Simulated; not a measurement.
# Thickness series of a Cu/BN/Cu junction, part 3 of 6

How fast does the current through Cu/BN/Cu fall with each added layer? Both electrodes are Cu fcc(111); the barrier is BN zinc blende(111) (whole bilayers). In the first transport cell, after relaxation, the nearest pair of electrode and barrier is Cu–N at 1.99 Å, along the normal, at the lower face and Cu–B at 2.50 Å, at a slant, at the upper one. All share a net of side 2.567 Å, which strains the lower electrode by +0.0 % and the barrier by +0.0 %, against typed lattice constants near PBE's. The first steps treat the bulk electrodes alone.

PBE DFT, plane waves, PAW files (the session's first sound run).

So far. Step 3 (Relaxation): The largest force component on a free atom ends at 0.015 eV/Å. The work functions of the outer faces are 4.81 and 4.79 eV.

## 4. T(E) of the junction

This step: PBE DFT, plane waves, PAW files; ballistic transmission by layer matching between semi-infinite leads.

System of this step: Cu/BN/Cu. The cell holds 24 atoms: 16 Cu, 4 N and 4 B. Cell: a = 2.567 Å, b = 2.567 Å, c = 54.131 Å, α = 90.0°, β = 90.0°, γ = 120.0°. Regions: left electrode, 8 atoms (8 Cu); barrier, 8 atoms (4 N and 4 B); right electrode, 8 atoms (8 Cu). Vacuum lies along c.

The relaxed core is set between ideal electrode layers (this cell holds 8 atomic planes between the electrodes; where that differs from the relaxed slab, whole periods were copied in or cut out without a new relaxation), which the solver continues as semi-infinite leads. A wide energy window on a coarse mesh (18×18) shows where the Fermi level lies against the barrier's bands; the projected density of states shows how far the metals' states reach in.

File input.yaml:

```yaml
crystal:
  lattice:
    - [2.567, 0.0, 0.0]
    - [-1.2835, 2.2230872115, 0.0]
    - [0.0, 0.0, 54.1312362874]
  atoms:
    - { symbol: Cu, position: [0.66666667, 0.33333333, 0.1293153543] }
    - { symbol: Cu, position: [0.0, 0.0, 0.1680107154] }
    - { symbol: Cu, position: [0.33333333, 0.66666667, 0.2067060766] }
    - { symbol: Cu, position: [0.66666667, 0.33333333, 0.2454014377] }
    - { symbol: Cu, position: [0.0, 0.0, 0.2840967988] }
    - { symbol: Cu, position: [0.33333333, 0.66666667, 0.3227921599] }
    - { symbol: Cu, position: [0.66666667, 0.33333333, 0.3614875211] }
    - { symbol: Cu, position: [0.0, 0.0, 0.3996727724] }
    - { symbol: "N", position: [0.0, 0.0, 0.4364847124] }
    - { symbol: B, position: [0.33333333, 0.66666667, 0.4446116706] }
    - { symbol: "N", position: [0.33333333, 0.66666667, 0.4750684617] }
    - { symbol: B, position: [0.66666667, 0.33333333, 0.4839503403] }
    - { symbol: "N", position: [0.66666667, 0.33333333, 0.5139791634] }
    - { symbol: B, position: [0.0, 0.0, 0.5228953561] }
    - { symbol: "N", position: [0.0, 0.0, 0.5530572413] }
    - { symbol: B, position: [0.33333333, 0.66666667, 0.5620842735] }
    - { symbol: Cu, position: [0.66666667, 0.33333333, 0.5992587825] }
    - { symbol: Cu, position: [0.0, 0.0, 0.6385124789] }
    - { symbol: Cu, position: [0.33333333, 0.66666667, 0.6772078401] }
    - { symbol: Cu, position: [0.66666667, 0.33333333, 0.7159032012] }
    - { symbol: Cu, position: [0.0, 0.0, 0.7545985623] }
    - { symbol: Cu, position: [0.33333333, 0.66666667, 0.7932939234] }
    - { symbol: Cu, position: [0.66666667, 0.33333333, 0.8319892846] }
    - { symbol: Cu, position: [0.0, 0.0, 0.8706846457] }
kpoints:
  mp_grid: { grid: [12, 12, 1] }
scf:
  occupations: { method: fermi_dirac, width: 0.1 }
  max_iter: 150
hamiltonian:
  xc: pbe
output:
  transmission:
    kmesh: [18, 18]
    e_range: [-4, 2]
    de: 0.1
    leads: [[3, 4], [20, 21]]
  dos: { projected: true, e_range: [-6, 5], de: 0.05 }
  write_potential: true
  write_density: true
  volumetric_format: npy
  elf: true
```

Launch:

```console
> dft run input.yaml --threads 4 --pin off --max-ram 12288MiB --backend cpu --events-out ev --progress --plain --runs-dir out
```

Numbers of over 12 decimals in the logs are rounded to 6 here.

Output:

```text
[...]
Crystal: 24 atoms, lattice volume = 308.909 Å³
Basis set: ecut = 420 eV, 6187 PW (Γ)
Bands: 202, of which v1, the nominal top of the filled ones, is band 168 counted from 1 (167 counted from 0)
Symmetry: 6 space group operations
[...]
k-points: 19 of 144 (time reversal used)
[...]
SCF iter   1: F=—  HF=-108168.874658 eV  |F-HF|=—  |Δ(HF+E_count)|=         —  Δρ=1.11e-2  dr2=1.68e1  ethr=1.77e-3  ⟨swp⟩=6.0  Hψ=14321  notcnv=0  defer=224
[...]
SCF iter  15: F=-108168.614391 eV  HF=-108168.614391 eV  |F-HF|=1.28e-8  |Δ(HF+E_count)|=   1.68e-8  Δρ=1.69e-6  dr2=1.24e-8  ethr=2.98e-11  ⟨swp⟩=2.2  Hψ=10135  notcnv=0
SCF 1 converged in 15 iterations: F = -108168.614391 eV  dr2 = 1.24e-8
[...]
transmission: 176 of 1702 steps passed
transmission: 344 of 1702 steps passed
[...]
transmission: 1702 of 1702 steps passed
WARN: The output density's exchange-correlation potential varies sharply where the density is thin. Do not read a vacuum level from v_tot or v_xc, or from such a field of the output density. On a cell that repeats whose density bears no net charge and no dipole along the vacuum's axis use v_es (v_loc + v_h of the components); under efield.dipole_correction with no amplitude use v_es + v_field, which holds any externa [...]
SCF converged after 15 iterations
Free energy (F): -108168.614391 eV
[...]
Internal energy: -108168.412018 eV  (E = F + TS)
E sigma→0 (E₀):  -108168.513205 eV
Entropy (-TS):   -0.202373 eV (-8.432 meV/atom)
Fermi energy:    10.991502 eV
[...]
--- Band table (eV; the first three rows and the last of 19) ---
  k-point 0: bands = [... 164 lower, 9.3517, 9.4095, 9.4095, 9.4416, 9.4416, 9.4550, 9.4550, 9.5660, ... 30 higher]
  k-point 1: bands = [... 164 lower, 9.3562, 9.3747, 9.4202, 9.4456, 9.4703, 9.6861, 9.9066, 10.0195, ... 30 higher]
  k-point 2: bands = [... 164 lower, 9.3662, 9.4277, 9.4562, 9.4635, 9.7149, 9.8545, 9.8940, 10.3126, ... 30 higher]
  k-point 18: bands = [... 164 lower, 14.2833, 14.2898, 14.3253, 14.4137, 14.4178, 14.4202, 14.4401, 14.6488, ... 30 higher]
--- Transmission ---
  basis      : 55 plane waves across, 46 finite elements along
  points     : 37, standing for a mesh of 18 x 18
  energies   : 61 from -4.000000 to 2.000000 eV about the Fermi level, 0.100000 eV apart; the leads are filled to 0.000000 eV, and channels, transmission and decay are at 0.000000 eV
  crystal 0  : Cu1, at the sites [3, 4], period 2.0946 Å, over 14.66 Å; its Hamiltonian steps by up to 25.4 meV: too much for a lead, lay more layers or, if its atoms are ordered, name the step of that order
    offset         : up to 0.0000 Å between an atom of the period and one for which it stands
    channels       : 8.055556e-1 a spin
    conductance    : none, the energies end too early or step too widely for 300 K: set another output.transmission.e_range or a lower de, or, where they end at an eighth of basis.ecutwfc, a higher one
    slowest decay  : 0.0854 /Å at (0.4444, 0.1111)
[...]
channels       : 8.055556e-1 a spin
[...]
slowest decay  : 0.1043 /Å at (0.4444, 0.1111)
  junction   : crystal 0 to crystal 1, 13.63 to 39.10 Å
    transmission   : 2.673674e-2 a spin
[...]
```

Run time: 1.8 min. Hardware: 4 threads of Arm Neoverse V2, shared host; peak memory 2.3 GiB.

This step gave:

- free energy: -108168.6144 eV
- Fermi energy: 10.99 eV
- level to which the leads are filled: 0 eV from the Fermi level
- transmission at the Fermi level (a spin, zone mean): 0.02674
- channels of the lower lead: 0.8056
- channels of the upper lead: 0.8056
- potential step in the lower lead: 25.4 meV
- potential step in the upper lead: 23.3 meV

One spin. The transmission, zone mean by energy, zero at the Fermi level:

```csv
energy (eV),"transmission, zone mean"
-4.00,0.258
-3.80,0.207
-3.70,0.217
-3.60,0.127
-3.40,0.189
-3.20,0.282
-3.00,0.232
-2.90,0.403
-2.80,0.278
-2.60,0.184
-2.30,0.233
-2.10,0.169
-1.90,0.219
-1.80,0.220
-1.70,0.203
-1.50,0.144
-1.30,0.133
-1.10,0.111
-0.90,0.0894
-0.70,0.0921
-0.50,0.0591
-0.30,0.0428
-0.10,0.0317
0.00,0.0267
0.10,0.0199
0.30,0.0112
0.60,0.00670
0.80,0.00387
1.00,0.00217
1.20,0.00146
1.40,0.00116
1.60,9.8e-4
1.80,0.00102
2.00,0.00171
```

One spin. The open channels, zone mean by energy, zero at the Fermi level:

```csv
energy (eV),lower lead,upper lead
-4.00,1.03,1.06
-3.80,0.954,0.935
-3.60,1.05,1.05
-3.40,1.34,1.27
-3.20,1.59,1.58
-3.00,1.79,1.66
-2.80,1.77,1.77
-2.60,1.55,1.51
-2.30,1.75,1.77
-2.10,1.76,1.80
-1.90,1.78,1.74
-1.70,1.91,1.94
-1.50,0.966,1.06
-1.30,0.577,0.540
-1.10,0.614,0.577
-0.90,0.676,0.676
-0.70,0.713,0.713
-0.50,0.694,0.713
-0.30,0.806,0.769
-0.10,0.806,0.806
0.00,0.806,0.806
0.10,0.806,0.806
0.30,0.787,0.806
0.60,0.824,0.824
0.80,0.880,0.880
1.00,0.843,0.843
1.20,0.824,0.843
1.40,0.824,0.824
1.60,0.815,0.815
1.80,0.815,0.815
2.00,0.815,0.815
```

Transmission over k1 and k2. At 0.0000 eV from the Fermi level.

Ten even steps from '0' (0.000) to '9' (0.290):
```
000000000000000000
000000000000000000
000000000000000000
000000000000000000
000001222100000000
000002466420000000
000002697962000000
000002670076200000
000001490009410000
000000267007620000
000000026979620000
000000002466420000
000000000122210000
000000000000000000
000000000000000000
000000000000000000
000000000000000000
000000000000000000
```
Columns: k1 (b1) from -0.5 to 0.444; rows upwards: k2 (b2) from -0.5 to 0.444.

Open channels of the lower lead over k1 and k2. At 0.0000 eV from the Fermi level.

Ten even steps from '_' (0.00) to '@' (1.00):
```
@@@@@@@@@@@@@@@@@@@@@@______________
@@@@@@@@@@@@@@@@@@@@@@@@____________
@@@@@@@@@@@@@@@@@@@@@@@@@@__________
@@@@@@@@@@@@@@@@@@@@@@@@@@@@________
@@@@@@@@@@@@@@@@@@@@@@@@@@@@@@______
@@@@@@@@@@@@@@@@@@@@@@@@@@@@@@@@____
@@@@@@@@@@@@@@@@@@@@@@@@@@@@@@@@@@__
@@@@@@@@@@@@@@@@____@@@@@@@@@@@@@@@@
@@@@@@@@@@@@@@@@______@@@@@@@@@@@@@@
@@@@@@@@@@@@@@@@@@____@@@@@@@@@@@@@@
@@__@@@@@@@@@@@@@@@@@@@@@@@@@@@@@@@@
@@____@@@@@@@@@@@@@@@@@@@@@@@@@@@@@@
@@______@@@@@@@@@@@@@@@@@@@@@@@@@@@@
@@________@@@@@@@@@@@@@@@@@@@@@@@@@@
@@__________@@@@@@@@@@@@@@@@@@@@@@@@
@@____________@@@@@@@@@@@@@@@@@@@@@@
@@______________@@@@@@@@@@@@@@@@@@@@
@@@@@@@@@@@@@@@@@@@@@@@@@@@@@@@@@@@@
```
Columns: k1 (b1) from -0.5 to 0.444; rows upwards: k2 (b2) from -0.5 to 0.444.

Projected DOS an atom over height of the atomic layer and energy from the Fermi level. Layers: Cu Cu Cu Cu Cu Cu Cu Cu BN N B N B N B Cu Cu Cu Cu Cu Cu Cu Cu; projections on atoms miss part of the total, and the computed bands can run out at the top of the range; a column is the mean of 2 neighbouring layers, the last of those left over.

Ten even steps from '_' (0.00 states/eV) to '@' (5.22 states/eV), each cell a mean:
```
________________________
________________________
________________________
________________________
________________________
________________________
________________________
________________________
________________________
________________________
________________________
______..________________
......::________......::
@@######______::%%##%%@@
********______--****++##
%%****##______==**####@@
==++++==______--++++++--
--------______::======::
::----::..____..------..
............__........__
________________________
__________..____________
```
Columns: height of the atomic layer (Å) from 8.05 to 47.1 (not evenly spaced); rows upwards: energy from the Fermi level (eV) from -6 to 5.

ELF in the ca plane at fractional y = 0.000, with atoms of Cu and N and B within 0.2 Å of it. It is the smooth field of the valence electrons, not physical close to the nuclei.

Ten even steps from '0' (0.02) to '9' (0.91), each cell a mean:
```
45740000000231179647610122221267312222222222
88830134311476446788521111221122212211122111
67622578622588512577432111112111122111121111
24323799733677410133333111112222221111121111
46423689733677511355432111112211121111121111
89731356411577535788522111121122112111122111
67840011100343268768611122221245212222222222
22640000000210079515510123321388312322222223
```
Columns run along c (16.0 Å, from fractional 0.43 to 0.73 of the cell), rows up along a (2.6 Å). Atoms in or near the plane, at fractional coordinates: N at (0.44, 0.00), B at (0.52, 0.00), N at (0.55, 0.00), Cu at (0.64, 0.00).

Electrostatic potential energy in the ca plane at fractional y = 0.000, with atoms of Cu and N and B within 0.2 Å of it. With pseudopotentials it is smooth inside the atoms' cores, unlike the true potential.

Ten even steps from '0' (-45 eV) to '9' (13 eV), each cell a mean:
```
01599999999840167103899999998300279999999999
55899999999975588646999998999632589989999989
98899988899988899988899977899977899877899877
98889987899988999987899865799999999756899756
98899988899988999988899866799988999866899767
77899999999987789768999988999754799988999888
22699999999852267314899999998410389999999999
00499999999830056002899999998200179999999999
```
Columns run along c (16.0 Å, from fractional 0.43 to 0.73 of the cell; values clipped at the 3rd and 97th percentile), rows up along a (2.6 Å). Atoms in or near the plane, at fractional coordinates: N at (0.44, 0.00), B at (0.52, 0.00), N at (0.55, 0.00), Cu at (0.64, 0.00).

Valence density in the ca plane at fractional y = 0.000, with atoms of Cu and N and B within 0.2 Å of it. It is the smooth field of the valence electrons, not physical close to the nuclei.

Values in e/Å³, 5 rows by 16 columns, each cell a mean:
```
11  6  0  0  0  0  4 12  1  2  0  0  0  1  1  3
 1  1  0  0  0  1  0  1  0  1  0  1  0  1  0  1
 0  0  1  1  1  1  0  0  0  0  0  1  0  1  0  0
 2  1  0  0  0  0  1  2  1  1  0  0  0  1  0  1
20 10  0  0  0  0  7 22  2  2  0  0  0  0  1  3
```
Columns run along c (16.0 Å, from fractional 0.27 to 0.57 of the cell), rows up along a (2.6 Å). Atoms in or near the plane, at fractional coordinates: Cu at (0.28, 0.00), Cu at (0.40, 0.00), N at (0.44, 0.00), B at (0.52, 0.00), N at (0.55, 0.00).

At the Fermi level the transmission is 0.027, as a zone mean for one spin on this coarse mesh. At the Fermi level the layers of this cell's barrier hold from 0.0086 to 0.30 states an eV and atom. In the worse lead the potential repeats within 25.4 meV, which the program flags as too much for a lead, so G carries that doubt.

[end of part 3 of 6]

[Logs are printed without paths, hosts, clocks, repeated set-up lines and the standing remarks that a program may print on its own settings, such as how far it seeks lower states.]

[Hosts, paths, dates, database ids (printed as entryN), source tags and the programs' standing remarks are cut or masked in the printed files.]
